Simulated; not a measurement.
How far is PAW off for ZrTi?

```yaml
crystal:
  lattice:
    - [3.05824, 0.00000, 0.00000]
    - [0.00000, 3.05824, 0.00000]
    - [0.00000, 0.00000, 4.16604]
  atoms:
    - { symbol: Ti, position: [0.00000, 0.00000, 0.00000] }
    - { symbol: Zr, position: [0.50000, 0.50000, 0.50000] }
```

Atom numbers follow the list: Ti1, Zr2.

The structure comes from a relaxation in the same program, started in the L10 type, and has space group P4/mmm. Whether it is a known phase or the ground state wasn't checked.

Levels of theory: DFT, PBEsol, PAW with the program's default frozen-core files, scalar-relativistic; DFT, PBEsol, all-electron LAPW, scalar-relativistic.

For PAW: a Γ-centred 13×13×10 k mesh, Fermi–Dirac smearing of 0.05 eV, cutoff 420 eV, no spin polarisation; the PAW files were made with PBE, and the program remakes their frozen cores for this functional. LAPW targets a basis error of 0.25 meV/atom. The runs share mesh, smearing and spin set-up. Plane-wave (PAW) pressures include the program's estimate of the Pulay term.

Stress and pressure are positive in compression.

Levels count from the Fermi level.

PAW results:

| quantity | PAW |
| --- | --- |
| pressure (GPa) | -0.02 |
| stress xx (GPa) | -0.04 |
| stress zz (GPa) | 0.02 |
| highest filled level at X (eV) | -0.042 |
| highest filled level at Z (eV) | -0.594 |
| lowest empty level at Z (eV) | 1.067 |
| highest filled level at M (eV) | -2.023 |
| lowest empty level at M (eV) | 2.854 |

**Question.** What does LAPW (all electrons) give for the same quantities?

**Answer.** 
```csv
quantity,LAPW
pressure (GPa),-0.01
stress xx (GPa),-0.03
stress zz (GPa),0.03
highest filled level at X (eV),-0.043
highest filled level at Z (eV),-0.595
lowest empty level at Z (eV),1.067
highest filled level at M (eV),-2.023
lowest empty level at M (eV),2.854
```

Timing: of two timed runs behind this (inputs of 2 atoms), the shorter took 28 s of wall time and the longer 1.9 min, on one thread of AMD EPYC (Zen 3). Launch command: `dft run input.yaml --threads 1 --pin off --max-ram 2048MiB --backend cpu --events-out ev --progress --plain --runs-dir out`. The hosts were shared with other jobs. The program was a development build.
